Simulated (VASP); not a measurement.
# Si (Fd-3m) in VASP: a series of runs

The runs below take Si through relaxation of cell and atoms, with LDA, PBE.

Program: VASP 6.6.1. These are calculated values, not measurements. Logs are shortened: lines on timing, memory, paths and dates and some standing lists are left out, and cuts for length are marked.

### Step 1. The structure

It takes space group Fd-3m (No. 227, cubic). The conventional cell has a = 5.427 Å, b = 5.427 Å, c = 5.427 Å, α = 90.00°, β = 90.00°, γ = 90.00°. Si (site symmetry -43m) has 4 Si at 2.35 Å as nearest neighbours.

The cell was built by a generator and needn't be a form met in nature.

### Step 2. Relaxation of cell and atoms, LDA

File INCAR:

```
PREC = Accurate
ENCUT = 600
EDIFF = 1E-6
ISMEAR = 0
SIGMA = 0.03
LREAL = False
LASPH = True
NELM = 80
ALGO = Normal
ISIF = 3
LWAVE = False
LCHARG = False
IBRION = 2
NSW = 90
EDIFFG = -0.01
```

File KPOINTS:

```
Automatic mesh
0
Gamma
  12 12 12
```

File POSCAR:

```
Si
1.0
    0.0000000000      2.7135600000      2.7135600000
    2.7135600000      0.0000000000      2.7135600000
    2.7135600000      2.7135600000      0.0000000000
Si
2
Direct
    0.0000000000      0.0000000000      0.0000000000
    0.2500000000      0.2500000000      0.2500000000
```

Potentials or basis: VASP PAW LDA potentials, release 64 (Si).

Launch:

```console
$ cat potpaw_LDA.64/Si/POTCAR > POTCAR
$ mpirun -np 1 vasp_std > vasp.out
```

OUTCAR:

```text
PREC = Accurate
   ENCUT = 600
   EDIFF = 1E-6
   ISMEAR = 0
   LREAL = False
   LASPH = True
   NELM = 80
   ISIF = 3
   IBRION = 2
   NSW = 90
   EDIFFG = -0.01

 ion  position               nearest neighbor table
   1  0.000  0.000  0.000-   2 2.35   2 2.35   2 2.35   2 2.35
   2  0.250  0.250  0.250-   1 2.35   1 2.35   1 2.35   1 2.35

  LATTYP: Found a face centered cubic cell.
 ALAT       =     5.4271200000

  Lattice vectors:

 A1 = (   0.0000000000,   2.7135600000,   2.7135600000)
 A2 = (   2.7135600000,   0.0000000000,   2.7135600000)
 A3 = (   2.7135600000,   2.7135600000,   0.0000000000)

Analysis of symmetry for initial positions (statically):
=====================================================================
 Subroutine PRICEL returns:
 Original cell was already a primitive cell.

 Routine SETGRP: Setting up the symmetry group for a
 face centered cubic supercell.

 Subroutine GETGRP returns: Found 48 space group operations
 (whereof 24 operations were pure point group operations)
 out of a pool of 48 trial point group operations.

The static configuration has the point symmetry T_d .
 The point group associated with its full space group is O_h .

Analysis of symmetry for dynamics (positions and initial velocities):
=====================================================================
 Subroutine PRICEL returns:
 Original cell was already a primitive cell.

 Routine SETGRP: Setting up the symmetry group for a
 face centered cubic supercell.

 Subroutine GETGRP returns: Found 48 space group operations
 (whereof 24 operations were pure point group operations)
 out of a pool of 48 trial point group operations.

The dynamic configuration has the point symmetry T_d .
 The point group associated with its full space group is O_h .

 Subroutine INISYM returns: Found 48 space group operations
 (whereof 24 operations are pure point group operations),
 and found     1 'primitive' translations

----------------------------------------------------------------------------------------

                                     Primitive cell

  volume of cell :      39.9621

  direct lattice vectors                    reciprocal lattice vectors
     0.000000000  2.713560000  2.713560000    -0.184259792  0.184259792  0.184259792
     2.713560000  0.000000000  2.713560000     0.184259792 -0.184259792  0.184259792
     2.713560000  2.713560000  0.000000000     0.184259792  0.184259792 -0.184259792

  length of vectors
     3.837553354  3.837553354  3.837553354     0.319147321  0.319147321  0.319147321

  position of ions in fractional coordinates (direct lattice)
     0.000000000  0.000000000  0.000000000
     0.250000000  0.250000000  0.250000000

  ion indices of the primitive-cell ions
   primitive index   ion index
                 1           1
                 2           2

----------------------------------------------------------------------------------------

 KPOINTS: Automatic mesh

Automatic generation of k-mesh.
 Grid dimensions read from file:
 generate k-points for:   12   12   12

 Generating k-lattice:

  Cartesian coordinates                     Fractional coordinates (reciprocal lattice)
    -0.015354983  0.015354983  0.015354983     0.083333333  0.000000000  0.000000000
     0.015354983 -0.015354983  0.015354983     0.000000000  0.083333333  0.000000000
     0.015354983  0.015354983 -0.015354983     0.000000000  0.000000000  0.083333333

  Length of vectors
     0.026595610  0.026595610  0.026595610

  Shift w.r.t. Gamma in fractional coordinates (k-lattice)
     0.000000000  0.000000000  0.000000000

 Subroutine IBZKPT returns following result:
 ===========================================

 Found     72 irreducible k-points:

 Following reciprocal coordinates:
            Coordinates               Weight
  0.000000  0.000000  0.000000      1.000000
  0.083333  0.000000  0.000000      8.000000
  0.166667  0.000000  0.000000      8.000000
  0.250000  0.000000  0.000000      8.000000
  0.333333  0.000000  0.000000      8.000000
  0.416667  0.000000  0.000000      8.000000
[... 16 lines left out ...]
  0.500000  0.166667  0.000000     24.000000
 -0.416667  0.166667  0.000000     24.000000
 [... further k-points ...]
   k-points           NKPTS =     72   k-points in BZ     NKDIM =     72   number of bands    NBANDS=      8
   number of dos      NEDOS =    301   number of ions     NIONS =      2
   total plane-waves  NPLWV =  32768
   dimension x,y,z NGX =    32 NGY =   32 NGZ =   32
   dimension x,y,z NGXF=    64 NGYF=   64 NGZF=   64
   ions per type =               2
   NGX,Y,Z   is equivalent  to a cutoff of  13.86, 13.86, 13.86 a.u.
   NGXF,Y,Z  is equivalent  to a cutoff of  27.73, 27.73, 27.73 a.u.
 SYSTEM =  unknown system
   PREC   = accura    normal or accurate (medium, high low for compatibility)
   ISTART =      0    job   : 0-new  1-cont  2-samecut
   ICHARG =      2    charge: 1-file 2-atom 10-const
   ISPIN  =      1    spin polarized calculation?
   LNONCOLLINEAR =      F non collinear calculations
   LSORBIT =      F    spin-orbit coupling
   LASPH  =      T    aspherical Exc in radial PAW
   ENCUT  =  600.0 eV  44.10 Ry    6.64 a.u.   7.66  7.66  7.66*2*pi/ulx,y,z
   NELM   =     80;   NELMIN=  2; NELMDL= -5     # of ELM steps
   EDIFF  = 0.1E-05   stopping-criterion for ELM
   LREAL  =      F    real-space projection
   EDIFFG = -.1E-01   stopping-criterion for IOM
   NSW    =     90    number of steps for IOM
   IBRION =      2    ionic relax: 0-MD 1-quasi-New 2-CG
   NFREE  =      1    steps in history (QN), initial steepest desc. (CG)
   ISIF   =      3    stress and relaxation
   ISYM   =      2    0-nonsym 1-usesym 2-fastsym
   POTIM  = 0.5000    time-step for ionic-motion
   TEBEG  =    0.0;   TEEND  =   0.0 temperature during run
   PSTRESS=    0.0 pullay stress
   NELECT =       8.0000    total number of electrons
   NUPDOWN=      -1.0000    fix difference up-down
   EMIN   =  10.00;   EMAX   =-10.00  energy-range for DOS
   EFERMI =   0.00;   METHOD = LEGACY
   ISMEAR =     0;   SIGMA  =   0.03  broadening in eV -4-tet -1-fermi 0-gaus
   EFERMI_NEDOS =   21; number of points for ismear=-14 and -15
   IALGO  =     38    algorithm
   IMIX   =      4    mixing-type and parameters
     AMIX     =   0.40;   BMIX     =  1.00
     AMIX_MAG =   1.60;   BMIX_MAG =  1.00
  volume/ion in A,a.u.               =      19.98       134.84
  Fermi-wavevector in a.u.,A,eV,Ry     =   0.957684  1.809760 12.478691  0.917158
  Thomas-Fermi vector in A             =   2.086724
   LORBIT       =      0    0 simple, 1 ext, 2 COOP (PROOUT), +10 PAW based schemes
   GGA     = CA    functional components
   LHFCALC =     F    Hartree Fock is set to
   AEXX    =    0.0000 exact exchange contribution
   IVDW    =     0    specifies the selected vdW correction
   LEPSILON=     F    determine dielectric tensor
   LRPA    =     F    only Hartree local field effects (RPA)
 conjugate gradient relaxation of ions
 non-spin polarized calculation
 Gauss-broadening in eV      SIGMA  =   0.03
  energy-cutoff  :      600.00
  volume of cell :       39.96
 maximum number of plane-waves:      1363
   NGX = 15   NGY = 15   NGZ = 15

--------------------------------------- Ionic step        1  -------------------------------------------

 number of electron       7.9999999 magnetization

 Free energy of the ion-electron system (eV)
  ---------------------------------------------------
  ext. energy  EPLUGINS =         0.00000000
  ---------------------------------------------------
  free energy    TOTEN  =       -11.91786230 eV

  energy without entropy =      -11.91786230  energy(sigma->0) =      -11.91786230

------------------------ aborting loop because EDIFF is reached ----------------------------------------

  FORCE on cell =-STRESS in cart. coord.  units (eV):
  Direction    XX          YY          ZZ          XY          YZ          ZX
  --------------------------------------------------------------------------------------
  -------------------------------------------------------------------------------------
  Total       -0.3134754     -0.3134754     -0.3134754     -0.0000000     -0.0000000      0.0000000
  in kB      -12.5679885    -12.5679885    -12.5679885     -0.0000000     -0.0000000      0.0000000
  external PRESSURE =     -12.5679885 kB  Pullay stress =       0.0000000 kB
[... 57 lines left out ...]
  energy  without entropy=      -11.9189160169  energy(sigma->0) =      -11.91891602

--------------------------------------- Ionic step        3  -------------------------------------------

 number of electron       7.9999999 magnetization

 Free energy of the ion-electron system (eV)
  ---------------------------------------------------
  ext. energy  EPLUGINS =         0.00000000
  ---------------------------------------------------
  free energy    TOTEN  =       -11.91997274 eV

  energy without entropy =      -11.91997274  energy(sigma->0) =      -11.91997274

 E-fermi :   6.0915     XC(G=0):  -9.6637

 val. band max:        5.9274109240   @ k =   0.0000   0.0000   0.0000
 cond. band min:       6.3702529554   @ k =   0.4167   0.4167   0.0000
 fundamental gap:      0.4428420314
 Fermi energy:         6.0915128563

 k-point     1 :       0.0000    0.0000    0.0000
  band No.  band energies     occupation
      1      -6.1352      2.00000
      2       5.9274      2.00000
      3       5.9274      2.00000
      4       5.9274      2.00000
      5       8.4580      0.00000
      6       8.4580      0.00000
      7       8.4580      0.00000
      8       9.3129      0.00000
[... 243 lines left out ...]
 k-point    24 :      -0.4167    0.1667    0.0000
  band No.  band energies     occupation
      1      -3.4823      2.00000
      2      -0.9150      2.00000
      3       2.8834      2.00000
      4       4.3155      2.00000
      5       8.0354      0.00000
      6       9.9448      0.00000
      7      10.2842      0.00000
      8      13.8585      0.00000

 [... further k-points ...]
[... 5 lines left out ...]
  --------------------------------------------------------------------------------------
  -------------------------------------------------------------------------------------
  Total        0.0003058      0.0003058      0.0003058      0.0000000      0.0000000      0.0000000
  in kB        0.0124257      0.0124257      0.0124257      0.0000000      0.0000000      0.0000000
  external PRESSURE =       0.0124257 kB  Pullay stress =       0.0000000 kB
[... 17 lines left out ...]
  FREE ENERGIE OF THE ION-ELECTRON SYSTEM (eV)
  ---------------------------------------------------
  free  energy   TOTEN  =       -11.9199727357 eV

  energy  without entropy=      -11.9199727357  energy(sigma->0) =      -11.91997274

 reached required accuracy - stopping structural energy minimisation
```

Wall time 13 s (1 thread of Intel Xeon 6975P-C (Granite Rapids), shared host); peak memory 0.16 GiB.

Results:

* Free energy: -11.9200 eV
* Relaxed volume: 19.72 Å³/atom
* Relaxed cell: a = 3.820 Å, b = 3.820 Å, c = 3.820 Å, α = 60.00°, β = 60.00°, γ = 60.00°
* Space group after relaxing (to 0.05 Å): Fd-3m (No. 227)
* Energy gained by relaxing: 1.1 meV/atom
* Ionic steps: 3
* Pressure after relaxing: 0.0 GPa
* Band gap on the k mesh: 0.44 eV, indirect (least direct gap 2.53 eV)

The path:
```csv
step,energy change (eV),largest force (eV/Å),pressure (GPa),volume (Å³)
1,0.0000,0.0000,-1.26,39.96
2,-0.0011,0.0000,0.93,39.06
3,-0.0021,0.0000,0.00,39.43
```

Final structure:
```cif
data_structure
_symmetry_space_group_name_H-M 'P 1'
_symmetry_Int_Tables_number 1
_cell_length_a 3.8205
_cell_length_b 3.8205
_cell_length_c 3.8205
_cell_angle_alpha 60.000
_cell_angle_beta 60.000
_cell_angle_gamma 60.000
_cell_volume 39.43
loop_
_atom_site_label
_atom_site_type_symbol
_atom_site_fract_x
_atom_site_fract_y
_atom_site_fract_z
_atom_site_occupancy
Si1 Si 0.00000 0.00000 0.00000 1
Si2 Si 0.25000 0.25000 0.25000 1
```

### Step 3. Relaxation of cell and atoms, LDA

This run uses another cell than the first one, of 19.72 Å³/atom, 0.987 times its volume.

Edit INCAR of step 2 so:

```diff
@@ -2,3 +2,3 @@
 ENCUT = 600
-EDIFF = 1E-6
+EDIFF = 1E-7
 ISMEAR = 0
@@ -14,2 +14,2 @@
 NSW = 90
-EDIFFG = -0.01
+EDIFFG = -0.005
```

KPOINTS is that of step 2.

File POSCAR:

```
Si                                      
1.0
    0.0000000000      2.7014894887      2.7014894887
    2.7014894887     -0.0000000000      2.7014894887
    2.7014894887      2.7014894887      0.0000000000
  Si            
     2
Direct
     0.0000000000000000    0.0000000000000000    0.0000000000000000
     0.2500000000000000    0.2500000000000000    0.2500000000000000
```

Potentials or basis: VASP PAW LDA potentials, release 64 (Si).

Launch:

```console
$ cat potpaw_LDA.64/Si/POTCAR > POTCAR
$ mpirun -np 1 vasp_std > vasp.out
```

It took 7.1 s on 1 thread of Intel Xeon 6975P-C (Granite Rapids), shared host; peak memory 0.16 GiB.

It converged, with:

```
Free energy             : -11.9199 eV
Pressure after relaxing : 0.0 GPa
Band gap on the k mesh  : 0.44 eV, indirect (least direct gap 2.53 eV)
```

Final structure:
```
CELL_PARAMETERS angstrom
0.00000 2.70149 2.70149
2.70149 0.00000 2.70149
2.70149 2.70149 0.00000
ATOMIC_POSITIONS crystal
Si 0.00000 0.00000 0.00000
Si 0.25000 0.25000 0.25000
```

Levels at points of the mesh, in eV from the valence-band top:
```tsv
k point	band 1	band 2	band 3	band 4	band 5	band 6	band 7	band 8
(0.00, 0.00, 0.00)	-12.06	0.00	0.00	0.00	2.53	2.53	2.53	3.39
(0.50, 0.00, 0.00)	-9.69	-7.06	-1.21	-1.21	1.48	3.29	3.29	7.54
(0.50, 0.50, 0.00)	-7.86	-7.86	-2.89	-2.89	0.58	0.58	10.11	10.11
```

Caveat: the relaxation stopped at its first step, so nothing moved. A k mesh can miss the band edges.

### Step 4. Relaxation of cell and atoms, PBE

File INCAR:

```
PREC = Accurate
ENCUT = 600
EDIFF = 1E-6
ISMEAR = 0
SIGMA = 0.03
LREAL = False
LASPH = True
NELM = 80
ALGO = Normal
ISIF = 3
LWAVE = False
LCHARG = False
GGA = PE
IBRION = 2
NSW = 90
EDIFFG = -0.01
```

KPOINTS is that of step 3.

File POSCAR:

```
Si
1.0
    0.0000000000      2.7135600000      2.7135600000
    2.7135600000      0.0000000000      2.7135600000
    2.7135600000      2.7135600000      0.0000000000
Si
2
Direct
    0.0000000000      0.0000000000      0.0000000000
    0.2500000000      0.2500000000      0.2500000000
```

Potentials or basis: VASP PAW PBE potentials, release 64 (Si).

Launch:

```console
$ cat potpaw_PBE.64/Si/POTCAR > POTCAR
$ mpirun -np 1 vasp_std > vasp.out
```

Wall time 19 s (1 thread of Intel Xeon Platinum 8488C (Sapphire Rapids), shared host); peak memory 0.17 GiB.

Results (log left out):

| Item | Value |
| --- | --- |
| Free energy | -10.8499 eV |
| Relaxed volume | 20.44 Å³/atom |
| Relaxed cell | a = 3.867 Å, b = 3.867 Å, c = 3.867 Å, α = 60.00°, β = 60.00°, γ = 60.00° |
| Space group after relaxing (to 0.05 Å) | Fd-3m (No. 227) |
| Energy gained by relaxing | 3.0 meV/atom |
| Ionic steps | 3 |
| Pressure after relaxing | 0.0 GPa |
| Band gap on the k mesh | 0.61 eV, indirect (least direct gap 2.56 eV) |

The path:
```
step  energy change (eV)  largest force (eV/Å)  pressure (GPa)  volume (Å³)
   1              0.0000                0.0000            2.15        39.96
   2             -0.0033                0.0000           -1.34        41.53
   3             -0.0060                0.0000            0.01        40.89
```

Final structure:
```yaml
crystal:
  lattice:
    - [0.00000, 2.73430, 2.73430]
    - [2.73430, 0.00000, 2.73430]
    - [2.73430, 2.73430, 0.00000]
  atoms:
    - { symbol: Si, position: [0.00000, 0.00000, 0.00000] }
    - { symbol: Si, position: [0.25000, 0.25000, 0.25000] }
```

Levels at points of the mesh, in eV from the valence-band top:
| k point | band 1 | band 2 | band 3 | band 4 | band 5 | band 6 | band 7 | band 8 |
| --- | --- | --- | --- | --- | --- | --- | --- | --- |
| (0.00, 0.00, 0.00) | -11.82 | 0.00 | 0.00 | 0.00 | 2.56 | 2.56 | 2.56 | 3.13 |
| (0.50, 0.00, 0.00) | -9.54 | -6.87 | -1.18 | -1.18 | 1.47 | 3.35 | 3.35 | 7.70 |
| (0.50, 0.50, 0.00) | -7.75 | -7.75 | -2.79 | -2.79 | 0.75 | 0.75 | 9.94 | 9.94 |

### Step 5. Relaxation of cell and atoms, PBE

This run uses another cell than the first one, of 20.44 Å³/atom, 1.023 times its volume.

Edit INCAR of step 4 so:

```diff
@@ -2,3 +2,3 @@
 ENCUT = 600
-EDIFF = 1E-6
+EDIFF = 1E-7
 ISMEAR = 0
@@ -15,2 +15,2 @@
 NSW = 90
-EDIFFG = -0.01
+EDIFFG = -0.005
```

KPOINTS is that of step 4.

File POSCAR:

```
Si                                      
1.0
    0.0000000000      2.7342998468      2.7342998468
    2.7342998468      0.0000000000      2.7342998468
    2.7342998468      2.7342998468      0.0000000000
  Si            
     2
Direct
     0.0000000000000000    0.0000000000000000    0.0000000000000000
     0.2500000000000000    0.2500000000000000    0.2500000000000000
```

Launch:

```console
$ cat potpaw_PBE.64/Si/POTCAR > POTCAR
$ mpirun -np 1 vasp_std > vasp.out
```

Wall time 10 s (1 thread of Intel Xeon Platinum 8488C (Sapphire Rapids), shared host); peak memory 0.17 GiB.

Results (log left out):

```yaml
Free_energy: -10.8499 eV
Pressure_after_relaxing: 0.0 GPa
Band_gap_on_the_k_mesh: 0.61 eV, indirect (least direct gap 2.56 eV)
```

Final structure:
```
Si
1.0
     0.00000    2.73430    2.73430
     2.73430    0.00000    2.73430
     2.73430    2.73430    0.00000
Si
2
Direct
  0.00000 0.00000 0.00000
  0.25000 0.25000 0.25000
```

Levels at points of the mesh, in eV from the valence-band top:
```csv
k point,band 1,band 2,band 3,band 4,band 5,band 6,band 7,band 8
"(0.00, 0.00, 0.00)",-11.82,0.00,0.00,0.00,2.56,2.56,2.56,3.13
"(0.50, 0.00, 0.00)",-9.54,-6.87,-1.18,-1.18,1.47,3.35,3.35,7.70
"(0.50, 0.50, 0.00)",-7.75,-7.75,-2.79,-2.79,0.75,0.75,9.94,9.94
```

Caveat: the relaxation stopped at its first step, so nothing moved. PBE gaps usually lie below the measured ones, often by a third to a half.
